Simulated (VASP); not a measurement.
MgSe (zincblende): gaps by functional in VASP

```yaml
crystal:
  lattice:
    - [0.00000, 2.97354, 2.97354]
    - [2.97354, 0.00000, 2.97354]
    - [2.97354, 2.97354, 0.00000]
  atoms:
    - { symbol: Mg, position: [0.00000, 0.00000, 0.00000] }
    - { symbol: Se, position: [0.25000, 0.25000, 0.25000] }
```

All runs share this cell. Band v is the last that the valence electrons fill when counted band by band, and c is the next. A negative gap between them is a band overlap, as in a metal.

```csv
level,gap (eV),least direct gap (eV),pressure (GPa)
PBE,2.64,2.64,1.1
r²SCAN,3.32,3.32,-0.2
LDA,2.40,2.40,-1.9
PBEsol,2.50,2.50,-0.2
PBE with spin–orbit coupling,2.51,2.51,–
```
